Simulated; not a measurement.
# Calculated with an electronic-structure code: KCrSe2, single run

Run with:

```bash
dft run input.yaml --threads 1 --pin off --max-ram 2560MiB --backend cpu --events-out ev --progress --plain --runs-dir out
```

The input file (plane waves):

```yaml
crystal:
  lattice:
    - [3.786565, 0.0, 0.0]
    - [-1.893282, 3.279261, 0.0]
    - [0.0, -2.186171, 7.381949]
  atoms:
    - { symbol: Se, position: [0.276, 0.552, 0.828] }
    - { symbol: Se, position: [0.724, 0.448, 0.172] }
    - { symbol: K, position: [0.5, 0.0, 0.5] }
    - { symbol: Cr, position: [0.0, 0.0, 0.0] }
  symmetry: { tolerance: 0.0003 }
kpoints:
  mp_grid: { grid: [6, 6, 6], shift: [0, 0, 0] }
magnetization:
  spin_polarized: false
scf:
  occupations: { method: fixed }
  max_iter: 75
hamiltonian:
  pseudopotentials: { kind: paw }
  xc: pbe
basis:
  ecutwfc: 420
output:
  forces: true
  stress: true
  eigenvalues: true
```

Origin of the cell: a known structure type with other elements, at an estimated volume, so it need not be a known compound.

Output:

```
Error: inconsistent input (scf.occupations.method, magnetization): a σ = 0 step fill (method: fixed, or a smearing width below the step floor) cannot realise an odd electron count (55) without a locked total moment — the per-k integer fill puts the same N_el/2 bands in each spin channel; set magnetization.spin_polarized: true with magnetization.spin_locking.lock_magnetization: h […]
```

Q: What is wrong with this input?

A: It holds fixed occupations whatever the gap: `scf.occupations` typed as { method: fixed }. The input was rejected before any iteration.

Cost: the run behind this (4 atoms in its input) lasted 0.08 s of wall time on one thread of AMD EPYC 7R13 (Zen 3). The host was shared with other jobs. The program was a development build.
